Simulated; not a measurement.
An input:

```yaml
crystal:
  lattice:
    - [0.0, 2.3731139387, 2.3731139387]
    - [2.3731139387, 0.0, 2.3731139387]
    - [2.3731139387, 2.3731139387, 0.0]
  atoms:
    - { symbol: Mn, position: [0.0, 0.0, 0.0], spin: 2.226 }
    - { symbol: Mn, position: [0.5, 0.5, 0.5], spin: -2.226 }
hamiltonian:
  xc: pbe
  pseudopotentials:
    kind: paw
    paw:
      Mn: "pseudopotentials/Mn.paw"
basis:
  ecutwfc: 420
  fft_grid_basis: typed
kpoints:
  mp_grid: { grid: [19, 19, 19], shift: [0, 0, 0] }
magnetization:
  spin_polarized: true
scf:
  occupations: { method: fermi_dirac, width: 0.05 }
```

and its output:

```
Engine: dft, x86_64-unknown-linux-gnu
Pseudopotentials: kind: paw
Pseudopotential: Mn, paw, valence charge 15, recommended cutoff 420 eV (normal) 
Functional definition: PBE
  parameter kappa = 0.804
  parameter beta = 0.06672455060314922
  exchange = pbe_x(kappa = kappa, mu = beta*pi^2/3)
  correlation = pbe_c(beta = beta)
Crystal: 2 atoms, lattice volume = 26.729 Å³
Basis set: ecut = 420 eV, 531 PW (Γ)
Bands: 22, of which v1, the nominal top of the filled ones, is band 15 counted from 1 (14 counted from 0)
Symmetry: 48 space group operations
Space group: Fm-3m (ITA 225), of the structure as read, at distance tolerance 3.0e-5 Å
Magnetic group: BNS 225.121 (UNI 1623), of the structure as read, at distance tolerance 3.0e-5 Å
k-points: 220 of 6859
Non-local potential: Mn, projectors of the file, l = 0: 3, l = 1: 2, l = 2: 3, l = 3: 1
PAW form: soft (Blöchl's): semilocal exchange-correlation on the pseudo side does not see the compensation charge
PAW one-centre angular grid: Mn, 590 points (default); XC on 64 Gauss nodes
Initial density: superposition of atomic densities (chi_scale 0.1, normalization cell)
Starting moments: Σ|m| = 4.452 μB on 2 of 2 sites
Starting magnetic order: antiferromagnet; a translation exchanges its spin sublattices: spin-degenerate at every k-point
Initial wavefunctions: pseudopotential atomic-orbital guess
Functional: x = pbe(κ = 0.804, μ = 0.2195149727645171), c = pbe(β = 0.06672455060314922)
SCF iter   1: F=—  HF=-7795.430118 eV  |F-HF|=—  |Δ(HF+E_count)|=         —  Δρ=5.11e-2 (↑5.11e-2 ↓5.11e-2)  dr2=1.68e0  dr2_m=3.60e-2  M=0.000 μB ∫|m|=4.160 μB  β_m=0.30  ethr=3.10e-3  ⟨swp⟩=3.5  Hψ=17675  notcnv=0
Mixer restart at iter 1: flushing history
spin=Collinear: Kerker preconditioning applied to the charge; magnetization (m = ρ↑ − ρ↓) channel mixes plain (no charge-response kernel on spin).
SCF iter   2: F=—  HF=-7794.923091 eV  |F-HF|=—  |Δ(HF+E_count)|=   5.07e-1  Δρ=3.52e-2 (↑3.52e-2 ↓3.52e-2)  dr2=1.44e-1  dr2_m=2.25e-1  M=0.000 μB ∫|m|=4.697 μB  β_m=0.35  ethr=3.10e-3  ⟨swp⟩=3.0  Hψ=9125  notcnv=0  defer=162
SCF iter   3: F=—  HF=-7795.403658 eV  |F-HF|=—  |Δ(HF+E_count)|=   4.81e-1  Δρ=3.12e-2 (↑3.12e-2 ↓3.12e-2)  dr2=3.55e-2  dr2_m=2.04e-1  M=0.000 μB ∫|m|=4.863 μB  β_m=0.32  ethr=4.81e-4  ⟨swp⟩=2.0  Hψ=6148  notcnv=0  defer=163
SCF iter   4: F=—  HF=-7795.875467 eV  |F-HF|=—  |Δ(HF+E_count)|=   4.72e-1  Δρ=1.78e-2 (↑1.78e-2 ↓1.78e-2)  dr2=1.71e-2  dr2_m=6.24e-2  M=0.000 μB ∫|m|=4.836 μB  β_m=0.83  ethr=1.18e-4  ⟨swp⟩=3.4  Hψ=9488  notcnv=0  defer=163
SCF iter   5: F=—  HF=-7796.275542 eV  |F-HF|=—  |Δ(HF+E_count)|=   4.00e-1  Δρ=5.58e-3 (↑5.58e-3 ↓5.58e-3)  dr2=1.77e-3  dr2_m=6.74e-3  M=0.000 μB ∫|m|=4.814 μB  β_m=0.81  ethr=5.70e-5  ⟨swp⟩=3.0  Hψ=11085  notcnv=0  defer=120
SCF iter   6: F=—  HF=-7796.276298 eV  |F-HF|=—  |Δ(HF+E_count)|=   7.57e-4  Δρ=2.50e-3 (↑2.50e-3 ↓2.50e-3)  dr2=6.65e-4  dr2_m=1.21e-3  M=0.000 μB ∫|m|=4.808 μB  β_m=0.90  ethr=5.91e-6  ⟨swp⟩=2.6  Hψ=8290  notcnv=0  defer=107
SCF iter   7: F=—  HF=-7796.275941 eV  |F-HF|=—  |Δ(HF+E_count)|=   3.57e-4  Δρ=4.20e-4 (↑4.20e-4 ↓4.20e-4)  dr2=9.70e-6  dr2_m=4.03e-5  M=0.000 μB ∫|m|=4.805 μB  β_m=0.95  ethr=2.22e-6  ⟨swp⟩=2.9  Hψ=8614  notcnv=0  defer=109
SCF iter   8: F=—  HF=-7796.275938 eV  |F-HF|=—  |Δ(HF+E_count)|=   2.79e-6  Δρ=8.47e-5 (↑8.47e-5 ↓8.47e-5)  dr2=3.07e-6  dr2_m=5.60e-7  M=0.000 μB ∫|m|=4.803 μB  β_m=0.98  ethr=3.23e-8  ⟨swp⟩=2.2  Hψ=7649  notcnv=0  defer=109
SCF iter   9: F=—  HF=-7796.275940 eV  |F-HF|=—  |Δ(HF+E_count)|=   1.21e-6  Δρ=1.31e-5 (↑1.31e-5 ↓1.31e-5)  dr2=6.18e-8  dr2_m=2.19e-8  M=0.000 μB ∫|m|=4.802 μB  β_m=0.99  ethr=1.02e-8  ⟨swp⟩=2.0  Hψ=6215  notcnv=0  defer=109
SCF iter  10: F=-7796.275940 eV  HF=-7796.275940 eV  |F-HF|=3.56e-10  |Δ(HF+E_count)|=   2.07e-8  Δρ=1.14e-6 (↑1.14e-6 ↓1.14e-6)  dr2=6.75e-10  dr2_m=4.98e-11  M=0.000 μB ∫|m|=4.802 μB  ethr=2.06e-10  ⟨swp⟩=1.5  Hψ=12969  notcnv=0
SCF 1 converged in 10 iterations: F = -7796.275940 eV  dr2 = 6.75e-10
SCF converged after 10 iterations
Magnetization: 0.0000 μB (15.0000 up, 15.0000 down)
Absolute magnetization: 4.8020 μB (∫|ρ↑−ρ↓|, with the PAW one-centre terms)
Spin contamination: 1.8436 ħ² per cell (⟨S²⟩ above its minimum at these occupations)
Per-site moments (μB) at R_I (Å): [(2.237867237707212, 0.9789094997137501), (-2.237867237707212, 0.9789094997137501)]
Free energy (F): -7796.275940 eV
Harris-Foulkes:  -7796.275940 eV  (|F-HF|=3.56e-10)
Internal energy: -7796.261848 eV  (E = F + TS)
E sigma→0 (E₀):  -7796.268894 eV
Entropy (-TS):   -0.014091 eV (-7.046 meV/atom)
Fermi energy:    16.270960 eV
--- Per-component energies (eV) ---
  E_band       = -442.032478
  E_kinetic    = 611.863677
  E_local      = -3733.474915  (includes V_loc(G=0)·N_el)
  E_nonlocal   = 485.365451
  E_hartree    = 1542.445555
  E_xc         = -227.714547
  E_vxc        = -291.486093  (∫ρ·V_xc dr)
  E_paw        = -2601.095070  (= ΣΔE_a)
  E_vpaw       = -599.192149  (= ΣTr[D̂ρ^β])
  E_aug_tail   = -0.000019  (compensation charges beyond the density's cutoff)
  E_ewald      = -3873.651981
  E_smearing   = -0.014091  (= −TS)
  E_closure    = 0.000000  (closes the sum)
  Σ components = -7796.275940   (vs F -7796.275940, Δ=0.00e0)
```

Launched by

```sh
dft run input.yaml --threads 1 --pin off --max-ram 3584MiB --backend cpu --events-out ev --progress --plain --runs-dir out
```

On 1 thread of Intel(R) Xeon(R) Platinum 8259CL CPU @ 2.50GHz (Skylake/Cascade Lake) (shared host) this took about 19 s of wall time and 17 s of CPU time.
